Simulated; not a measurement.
The calculation used an electronic-structure code, DFT PBE, scalar-relativistic, plane waves, PAW. Settings: cutoff 420 eV, Γ-centred meshes spaced at most about 0.3 Å⁻¹, and about 0.25 Å⁻¹ or finer for metals (2π included), Gaussian smearing. No spin polarisation in the final relaxations.

Temperature and zero-point effects are left out.

Two relaxed structures of CdBi3O:

A.

```yaml
crystal:
  lattice:
    - [3.35700, 1.93816, 3.34738]
    - [-3.35700, 1.93816, 3.34738]
    - [0.00000, -3.87633, 3.34738]
  atoms:
    - { symbol: Cd, position: [0.00000, 0.00000, 0.00000] }
    - { symbol: Bi, position: [0.00000, 0.50000, 0.50000] }
    - { symbol: Bi, position: [0.50000, 0.00000, 0.50000] }
    - { symbol: Bi, position: [0.50000, 0.50000, 0.00000] }
    - { symbol: O, position: [0.50000, 0.50000, 0.50000] }
```

B.

```yaml
crystal:
  lattice:
    - [5.02238, 0.00000, 0.00000]
    - [0.00000, 5.02238, 0.00000]
    - [0.00000, 0.00000, 5.02238]
  atoms:
    - { symbol: Cd, position: [0.50000, 0.50000, 0.50000] }
    - { symbol: Bi, position: [0.50000, 0.00000, 0.00000] }
    - { symbol: Bi, position: [0.00000, 0.50000, 0.00000] }
    - { symbol: Bi, position: [0.00000, 0.00000, 0.50000] }
    - { symbol: O, position: [0.00000, 0.00000, 0.00000] }
```

Question: Which form is favoured at zero pressure, and by what margin per atom?

Answer: A is lower, by 26 meV/atom. A has space group R-3m (No. 166), 26.1 Å³/atom and no gap on its mesh; B has the antiperovskite type, space group Pm-3m (No. 221), 25.3 Å³/atom and no gap. Counting Bi or Cd atoms around O (for each partner element, those within 1.25 times its shortest distance or 1.15 times the sum of covalent radii, where it is the nearest in units of that sum or under 1.3; the shortest distance is added where it is long for a bond), A has O 6 from 2.6 Å and B has O 6. The lower one is the more open, so pressure narrows the difference. In A, around Cd lie 6 Bi at 3.36 Å; around Bi lie 2 O at 2.56 Å, 4 Bi at 3.36 Å and 2 Cd at 3.36 Å; O is surrounded by 6 Bi at 2.56 Å. In B, Cd is surrounded by 12 Bi at 3.55 Å; Bi has 2 O at 2.51 Å, 4 Cd at 3.55 Å and 8 Bi at 3.55 Å; O has 6 Bi at 2.51 Å. Both come from invented guesses. A third cell relaxed alike, in P4/mmm, lies 33 meV/atom below the lower of the two.

Spin–orbit coupling, which can matter for Bi, is left out. A magnetic state wasn't ruled out in cells without spin, among them Pm-3m. Cells relaxed within their symmetry can be saddle points.

Cost: 3 of the runs behind this (PBE cell relaxation; inputs of 5 atoms) needed 57 s to 3.4 min of wall time each, on one thread of Intel Xeon at 2.7 GHz. Launch command: `dft run input.yaml --threads 1 --pin off --max-ram 2560MiB --backend cpu --events-out ev --progress --plain --runs-dir out`. The hosts were shared, and the program was a development build.
